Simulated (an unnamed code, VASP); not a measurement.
# One calculation of PtS2, two programs

INCAR

```
PREC     = Accurate       # precision mode
ENCUT    = 520            # plane-wave cutoff, eV
EDIFF    = 1E-6           # SCF threshold, eV
ISMEAR   = 0              # smearing method
SIGMA    = 0.05           # smearing width, eV
LREAL    = F              # projectors in reciprocal space
LASPH    = T              # aspherical terms in the spheres
NELM     = 100            # most SCF steps
ALGO     = Fast           # electronic algorithm
ISIF     = 2              # what is computed and relaxed
LWAVE    = F              # write WAVECAR
LCHARG   = F              # write CHGCAR
LDIPOL   = T            
IDIPOL   = 3            
DIPOL    = 0.5 0.5 0.394
GGA      = PE             # functional
IVDW     = 12             # dispersion correction
NBANDS   = 31             # bands
```

Contents of KPOINTS:

```
regular mesh
0
Gamma
  9 9 1
```

File POSCAR:

```
PtS2
1.0
    3.5412330581      0.0000000000      0.0000000000
   -1.7706165290      3.0667977890      0.0000000000
    0.0000000000      0.0000000000     22.4677902592
Pt S
2 4
Direct
    0.0000000000      0.0000000000      0.2555635200
   -0.2222222222      0.2222222222      0.5325776392
    0.3333333333      0.6666666667      0.3108403207
    0.6666666667      0.3333333333      0.2002867193
    0.1111111111      0.8888888889      0.5878544399
    0.4444444444      0.5555555556      0.4773008385
```

Input for the unnamed code:

```yaml
crystal:
  lattice:
    - [3.5412330581, 0.0, 0.0]
    - [-1.770616529, 3.066797789, 0.0]
    - [0.0, 0.0, 22.4677902592]
  atoms:
    - { symbol: Pt, position: [0.0, 0.0, 0.25556352] }
    - { symbol: S, position: [0.3333333333, 0.6666666667, 0.3108403207] }
    - { symbol: S, position: [0.6666666667, 0.3333333333, 0.2002867193] }
    - { symbol: Pt, position: [-0.2222222222, 0.2222222222, 0.5325776392] }
    - { symbol: S, position: [0.1111111111, 0.8888888889, 0.5878544399] }
    - { symbol: S, position: [0.4444444444, 0.5555555556, 0.4773008385] }
basis:
  ecutwfc: 420
kpoints:
  mp_grid: { grid: [9, 9, 1] }
hamiltonian:
  xc: pbe
  dispersion: d3bj
scf:
  occupations: { method: gaussian, width: 0.05 }
output:
  forces: true
  eigenvalues: true
efield:
  axis: 3
  dipole_correction: true
  ramp_width: 0.04
```

Alike in both runs: task single point; functional PBE; dispersion D3(BJ); k mesh 9 × 9 × 1; occupations gaussian, width 0.05 eV; no spin polarisation.

|  | VASP | unnamed code |
| --- | --- | --- |
| version | VASP 6.6.1 | unnamed code |
| potentials or method | VASP PAW PBE potentials, release 64 (Pt, S) | scalar-relativistic, plane waves, PAW |
| plane-wave cutoff (eV) | 520 | 420 |
| valence electrons in the cell | 44 | 60 |

VASP gave:

```
gap on the k mesh at the Fermi level (eV) : 1.53
least direct gap on the mesh (eV)         : 1.63
rms of the force components (eV/Å)        : 0.022
```

Estimate the unnamed code's values.

gap on the k mesh at the Fermi level (eV): 1.53; least direct gap on the mesh (eV): 1.62; rms of the force components (eV/Å): 0.020.

The two sets of potentials don't hold the same shells in valence.

Caveats: spin-orbit coupling is left out, which moves the levels of the heavy elements.

Run times:

- unnamed code: 23 s of wall time on 1 thread of an Arm Neoverse V2, started by `dft run input.yaml --threads 1 --pin off --max-ram 3072MiB --backend cpu --events-out ev --progress --plain --runs-dir out`.

Each run was timed once on a host shared with other jobs, which can slow it. A time includes anything else that the run computed. The unnamed code was a development build. These times show the scale of the cost.
